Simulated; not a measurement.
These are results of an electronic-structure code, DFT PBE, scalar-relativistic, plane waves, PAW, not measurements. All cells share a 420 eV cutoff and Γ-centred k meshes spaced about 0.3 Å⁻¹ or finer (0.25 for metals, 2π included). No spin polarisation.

Temperature and zero-point effects are left out.

Two relaxed structures of In₂Sb₃O:

A.

```yaml
crystal:
  lattice:
    - [4.21932, 0.00000, 0.00000]
    - [-2.10966, 3.65404, 0.00000]
    - [0.00000, 0.00000, 10.71506]
  atoms:
    - { symbol: In, position: [0.33333, 0.66667, 0.62536] }
    - { symbol: In, position: [0.33333, 0.66667, 0.26649] }
    - { symbol: Sb, position: [0.66667, 0.33333, 0.41907] }
    - { symbol: Sb, position: [0.66667, 0.33333, 0.06745] }
    - { symbol: Sb, position: [0.00000, 0.00000, 0.90526] }
    - { symbol: O, position: [0.00000, 0.00000, 0.71637] }
```

B.

```yaml
crystal:
  lattice:
    - [5.37159, -2.39816, 0.00000]
    - [5.37159, 2.39816, 0.00000]
    - [-4.78755, 0.00000, 5.86818]
  atoms:
    - { symbol: In, position: [0.44021, 0.44021, 0.16460] }
    - { symbol: In, position: [0.61207, 0.61207, 0.86221] }
    - { symbol: Sb, position: [0.03217, 0.03217, 0.51047] }
    - { symbol: Sb, position: [0.22828, 0.22828, 0.31098] }
    - { symbol: Sb, position: [0.90997, 0.90997, 0.86531] }
    - { symbol: O, position: [0.77730, 0.77730, 0.28643] }
```

Task: Which would you expect to be lower, and how large is the difference?

Result: A is lower, by 14 meV/atom. A has space group P3m1 (No. 156), 27.5 Å³/atom and no gap on its mesh; B has space group Cm (No. 8), 25.2 Å³/atom and no gap. Counting In or Sb atoms around O (for each partner element, those within 1.25 times its shortest distance or 1.15 times the sum of covalent radii, where it is the nearest in units of that sum or under 1.3; a plus sign parts groups by distance over the sum of covalent radii), A has O 1+3 and B has O 1+3+1. A holds Sb–Sb nets (shortest 2.99 Å); B holds Sb–Sb pairs (shortest 2.91 Å). The lower one is the more open, so pressure narrows the difference. In A, In on its first site has 3 O at 2.62 Å and 3 Sb at 3.29 Å; Sb on its first site is surrounded by 3 In at 2.93 Å and 3 In at 3.29 Å; O is surrounded by 1 Sb at 2.02 Å and 3 In at 2.62 Å; 3 more sites not described. In B, around In on its first site lie 5 Sb at 3.10–3.21 Å, 1 O at 3.12 Å, 2 O at 3.42 Å and 2 Sb at 3.50 Å; around Sb on its first site lie 1 O at 2.12 Å, 4 In at 3.21–3.27 Å and 1 Sb at 3.28 Å; O has 1 Sb at 2.12 Å, 2 Sb at 2.49 Å, 1 In at 2.50 Å, 1 In at 3.12 Å and 2 In at 3.42 Å; 3 more sites not described. Both come from trial cells of a structure search, whose lowest cell (P-4m2, 26.3 Å³/atom) lies 44 meV/atom below the lower of the two.

The k mesh leaves some 4 meV/atom of noise in the energy of each metallic cell. Spin–orbit coupling, which can matter for Sb, is left out. Cells relaxed within their symmetry can be saddle points. Some types were kept out of the candidates beforehand, so the set may lack a known form.

Timing: 3 of the runs behind this (PBE cell relaxation; inputs of 6 atoms) took 4.4 to 12 min of wall time each, on one thread of Arm Neoverse V1. Launch command: `dft run input.yaml --threads 1 --pin off --max-ram 2560MiB --backend cpu --events-out ev --progress --plain --runs-dir out`. The hosts were shared, so the times are rough. The program was a development build.
